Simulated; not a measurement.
Input

```yaml
crystal:
  lattice:
    - [2.6849539458, 0.0, 0.0]
    - [0.0, 2.6849539458, 0.0]
    - [0.0, 0.0, 2.6849539458]
  atoms:
    - { symbol: W, position: [0.0, 0.0, 0.0] }
hamiltonian:
  xc: rpbe
  pseudopotentials:
    kind: paw
    paw:
      W: "pseudopotentials/W.paw"
basis:
  ecutwfc: 420
  fft_grid_basis: typed
kpoints:
  mp_grid: { grid: [13, 13, 13], shift: [0, 0, 0] }
magnetization:
  spin_polarized: false
scf:
  occupations: { method: fermi_dirac, width: 0.1 }
  lower_state_search: "off"
output:
  stress: true
```

Output

```
Engine: dft, x86_64-unknown-linux-gnu
Pseudopotentials: kind: paw
Pseudopotential: W, paw, valence charge 14, recommended cutoff 420 eV (normal) 
Functional definition: RPBE
  parameter kappa = 0.804
  parameter beta = 0.06672455060314922
  exchange = rpbe_x(kappa = kappa, mu = beta*pi^2/3)
  correlation = pbe_c(beta = beta)
Crystal: 1 atoms, lattice volume = 19.356 Å³
Basis set: ecut = 420 eV, 389 PW (Γ)
Bands: 11, of which v1, the nominal top of the filled ones, is band 7 counted from 1 (6 counted from 0)
Symmetry: 48 space group operations
Space group: Pm-3m (ITA 221), of the structure as read, at distance tolerance 2.7e-5 Å
k-points: 84 of 2197
Non-local potential: W, projectors of the file, l = 0: 3, l = 1: 2, l = 2: 2, l = 3: 1
PAW form: soft (Blöchl's): semilocal exchange-correlation on the pseudo side does not see the compensation charge
PAW frozen core: W, regenerated for the run's functional, and the local potential with it (the file was generated under x = pbe(κ = 0.804, μ = 0.2195149727645171), c = pbe(β = 0.06672455060314922))
PAW one-centre angular grid: W, 590 points (default); XC on 64 Gauss nodes
Initial density: superposition of atomic densities (neutral atoms: chi_scale 0, normalization atom), corrected by the library's trained network
Initial wavefunctions: pseudopotential atomic-orbital guess
Functional: x = rpbe, c = pbe(β = 0.06672455060314922)
SCF iter   1: F=—  HF=-10396.119321 eV  |F-HF|=—  |Δ(HF+E_count)|=         —  Δρ=2.84e-3  dr2=7.11e-4  ethr=1.77e-3  ⟨swp⟩=5.0  Hψ=5089  notcnv=0
SCF iter   2: F=—  HF=-10396.119842 eV  |F-HF|=—  |Δ(HF+E_count)|=   5.21e-4  Δρ=1.81e-3  dr2=3.02e-4  ethr=5.08e-6  ⟨swp⟩=1.8  Hψ=1776  notcnv=0
SCF iter   3: F=—  HF=-10396.120100 eV  |F-HF|=—  |Δ(HF+E_count)|=   2.58e-4  Δρ=1.74e-4  dr2=1.56e-6  ethr=2.16e-6  ⟨swp⟩=2.2  Hψ=1141  notcnv=0
SCF iter   4: F=—  HF=-10396.120102 eV  |F-HF|=—  |Δ(HF+E_count)|=   2.46e-6  Δρ=4.12e-5  dr2=2.96e-7  ethr=1.11e-8  ⟨swp⟩=2.1  Hψ=1520  notcnv=0
iter 5 did not close the SCF: its close was put off for the readings that it lacked (scf_convergence_deferred on its scf_iter line)
SCF iter   5: F=-10396.120102 eV  HF=-10396.120102 eV  |F-HF|=6.70e-9  |Δ(HF+E_count)|=   6.24e-8  Δρ=1.43e-5  dr2=1.66e-8  ethr=2.11e-9  ⟨swp⟩=2.2  Hψ=1406  notcnv=0
SCF iter   6: F=-10396.120102 eV  HF=-10396.120102 eV  |F-HF|=3.46e-10  |Δ(HF+E_count)|=   1.07e-8  Δρ=2.23e-6  dr2=4.77e-10  ethr=1.19e-10  ⟨swp⟩=1.8  Hψ=2948  notcnv=0
SCF 1 converged in 6 iterations: F = -10396.120102 eV  dr2 = 4.77e-10
SCF converged after 6 iterations
Free energy (F): -10396.120102 eV
Harris-Foulkes:  -10396.120102 eV  (|F-HF|=3.46e-10)
Internal energy: -10396.089330 eV  (E = F + TS)
E sigma→0 (E₀):  -10396.104716 eV
Entropy (-TS):   -0.030773 eV (-30.773 meV/atom)
Fermi energy:    17.961711 eV
--- Per-component energies (eV) ---
  E_band       = -143.478185
  E_kinetic    = 446.115435
  E_local      = -793.850198  (includes V_loc(G=0)·N_el)
  E_nonlocal   = 1.848306
  E_hartree    = 281.194839
  E_xc         = -265.040078
  E_vxc        = -235.749620  (∫ρ·V_xc dr)
  E_paw        = -8575.105622  (= ΣΔE_a)
  E_vpaw       = -124.232216  (= ΣTr[D̂ρ^β])
  E_aug_tail   = -0.000060  (compensation charges beyond the density's cutoff)
  E_ewald      = -1491.234378
  E_core_change = -0.017574  (= ΣΔE_core)
  E_smearing   = -0.030773  (= −TS)
  E_closure    = 0.000000  (closes the sum)
  Σ components = -10396.120102   (vs F -10396.120102, Δ=0.00e0)
--- Stress (GPa, compression-positive) ---
       -7.868017       0.000000       0.000000
       -0.000000      -7.868017       0.000000
        0.000000       0.000000      -7.868017
  P = ⅓ Tr σ = -7.8680 GPa (-78.680 kbar)
```

The RPBE equation of state behind this took 0.49 s of wall time on 2 threads (processor not recorded). The program was a development build.
